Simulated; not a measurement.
Computed with an electronic-structure code, DFT PBE, scalar-relativistic, plane waves, PAW. All cells share a 420 eV cutoff and Γ-centred k meshes spaced at most about 0.3 Å⁻¹ (about 0.25 or finer for metals, 2π included). No spin polarisation.

Each guess is relaxed in cell and atoms at zero pressure, on a coarse mesh first where it starts far from rest and then on a converged one. The steps can't lower the symmetry of the start, but it can rise. Energies are static (0 K, no zero-point motion).

Two unrelaxed guesses for Si3Mo:

A.

```xyz
8
Lattice="5.0453 0.0000 0.0000 0.0000 5.0453 0.0000 0.0000 0.0000 5.0453" Properties=species:S:1:pos:R:3 pbc="T T T"
Si    1.2613    0.0000    2.5227
Si    2.5227    3.7840    0.0000
Si    3.7840    0.0000    2.5227
Si    2.5227    1.2613    0.0000
Si    0.0000    2.5227    3.7840
Si    0.0000    2.5227    1.2613
Mo    0.0000    0.0000    0.0000
Mo    2.5227    2.5227    2.5227
```

B.

```xyz
4
Lattice="4.5333 0.0000 0.0000 0.0000 4.5333 0.0000 0.0000 0.0000 3.1859" Properties=species:S:1:pos:R:3 pbc="T T T"
Si    2.2666    2.2666    0.0000
Si    2.2666    0.0000    1.5930
Si    0.0000    2.2666    1.5930
Mo    0.0000    0.0000    0.0000
```

**Question.** Where do they end, and which end is lower?

**Answer.** A ends lower, by 208 meV/atom. A: Pm-3n at 16.1 Å³/atom → Pm-3n (A15 type) at 13.9 Å³/atom; B: P4/mmm at 16.4 Å³/atom → P4/mmm at 14.0 Å³/atom. Counting Si atoms around Mo (those within 1.25 times the shortest such distance or 1.15 times the sum of covalent radii; a plus sign parts nearer from farther groups), the end of A has Mo 12 and the end of B has Mo 8+4. The end of A holds Si–Si chains (shortest 2.41 Å); in the end of B the shortest Si–Si distance is 2.63 Å, near bonding range too. End of A. Conventional cell: a = 4.812 Å. Around Si lie 2 Si at 2.41 Å, 4 Mo at 2.69 Å and 8 Si at 2.95 Å; Mo has 12 Si at 2.69 Å. End of B. Conventional cell: a = 4.190 Å, c = 3.184 Å. Around Si on a site of symmetry 4/mmm lie 8 Si at 2.63 Å, 4 Mo at 2.96 Å and 2 Si at 3.18 Å; around Si on a site of symmetry mmm lie 4 Mo at 2.63 Å, 4 Si at 2.63 Å, 4 Si at 2.96 Å and 2 Si at 3.18 Å; Mo has 8 Si at 2.63 Å, 4 Si at 2.96 Å and 2 Mo at 3.18 Å.

Ends held by symmetry can be saddle points. Neither end is the lowest form computed: that has space group Cmc2_1 (No. 36) and lies 92 meV/atom below the better end. Some structure types and database cells were kept out of the candidates from the start, so a known form may be missing.
